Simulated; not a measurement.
**Al5As: start and end of a relaxation**

Recipe of this trial structure of Al5As: species swapped into a database cell of HfPd5 (Cmmm, No. 65), with As on the Hf sites and Al on the Pd sites. Lengths were set from tabulated atomic sizes, so they are only a guess.

start.cif

```cif
data_structure
_symmetry_space_group_name_H-M 'P 1'
_symmetry_Int_Tables_number 1
_cell_length_a 6.3663
_cell_length_b 6.3663
_cell_length_c 4.1002
_cell_angle_alpha 90.000
_cell_angle_beta 90.000
_cell_angle_gamma 142.373
_cell_volume 101.46
loop_
_atom_site_label
_atom_site_type_symbol
_atom_site_fract_x
_atom_site_fract_y
_atom_site_fract_z
_atom_site_occupancy
Al1 Al 0.33658 0.66342 0.00000 1
Al2 Al 0.66342 0.33658 0.00000 1
Al3 Al 0.50000 0.50000 0.50000 1
Al4 Al 0.83417 0.16583 0.50000 1
Al5 Al 0.16583 0.83417 0.50000 1
As1 As 0.00000 0.00000 0.00000 1
```

All numbers below come from an electronic-structure code, DFT PBE, scalar-relativistic, plane waves, PAW. Cutoff 420 eV, Gaussian smearing, Γ-centred meshes. Cell and atoms relax first on a coarse mesh, the cell is then made exact in the group found at 0.06 to 0.08 Å, and last on a converged mesh; the steps can't lower the symmetry of their start. No spin polarisation.

end.cif

```cif
data_structure
_symmetry_space_group_name_H-M 'P 1'
_symmetry_Int_Tables_number 1
_cell_length_a 6.6643
_cell_length_b 6.6643
_cell_length_c 3.9423
_cell_angle_alpha 90.000
_cell_angle_beta 90.000
_cell_angle_gamma 144.033
_cell_volume 102.83
loop_
_atom_site_label
_atom_site_type_symbol
_atom_site_fract_x
_atom_site_fract_y
_atom_site_fract_z
_atom_site_occupancy
Al1 Al 0.32872 0.67128 0.00000 1
Al2 Al 0.67128 0.32872 0.00000 1
Al3 Al 0.50000 0.50000 0.50000 1
Al4 Al 0.82924 0.17076 0.50000 1
Al5 Al 0.17076 0.82924 0.50000 1
As1 As 0.00000 0.00000 0.00000 1
```

The symmetry stays Cmmm (No. 65). The volume per atom grows by 1.4 %, from 16.9 to 17.1 Å³. The shortest distance goes from 2.84 Å (Al–Al) to 2.81 Å (Al–Al).

| Item | Value |
| --- | --- |
| Volume per atom | 17.14 Å³ |
| Density | 3.39 g/cm³ |
| Energy over the elements | +0.07 eV/atom |
| Gap on the 8×8×8 mesh of the 6-atom cell | 0 eV (a metal) |

The zero of energy is the elements' standard structures at the same level; no fitted shifts are applied. The separate elements lie lower, so it is unstable against them.

The last run used Gaussian smearing of 0.10 eV. The reference form of As is held partly by dispersion forces, which this level lacks. Symmetry constrained the relaxation, so the result can be a saddle point. Another cell of the same search, in Pmm2, lies 95 meV/atom lower, so this cell isn't the stable form at this level.

Cost: 3 of the runs behind this (PBE cell relaxation; inputs of 6 to 12 atoms) took 41 s to 16 min of wall time each, on one thread of Intel Xeon at 2.5 GHz (Skylake/Cascade Lake). Launch command: `dft run input.yaml --threads 1 --pin off --max-ram 2560MiB --backend cpu --events-out ev --progress --plain --runs-dir out`. The hosts were shared, and the program was a development build.
